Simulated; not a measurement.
The numbers come from plane-wave PAW DFT: r2SCAN, no spin polarisation, 500 eV, 4×4×3 (shifted by 0, 0, 0.5 steps) k points, fermi-dirac occupations (width 0.1 eV). Nothing was relaxed.

Computed maps in the lattice plane spanned by a (left to right, 4.17 Å, 13 points from zero) and b (bottom to top, 4.16 Å, 13 points from zero), 91° apart, at height 0.986 along c. The fields are smooth PAW ones with compensation charges, not the true ones near nuclei.

Valence density. Digits on a logarithmic scale: 0 up to 0.03 e/Å³, each further digit a factor of 1.6, 9 from 1.3 e/Å³ up:
```
9996322222479
9974322222358
6543234432235
3322457753223
2223689985312
2224799996321
2224799997321
1123699985311
2222467764212
5543344432234
8874222222357
9996322222479
9997422222489
```

The cell is PbBrF. Which atoms lie within 0.2 Å of this plane, and where (fractions of a and b)?

F at (0.03, 0.99), F at (0.49, 0.49). The whole cell:
```
CELL_PARAMETERS angstrom
4.16981 -0.04756 0.02157
-0.04756 4.16354 0.02871
0.03916 0.05213 7.84302
ATOMIC_POSITIONS crystal
Pb 0.02084 0.51836 0.18981
Pb 0.52251 0.98789 0.79548
F 0.02820 0.99338 0.98556
F 0.49156 0.49018 0.99190
Br 0.00268 0.50419 0.66066
Br 0.49941 0.00006 0.34639
```

Origin: a strained cell with displaced atoms, so it need not be a known compound.

The run behind this (6 atoms in its input) took 36 s (wall time) on 2 threads (processor not recorded). The program was a development build.
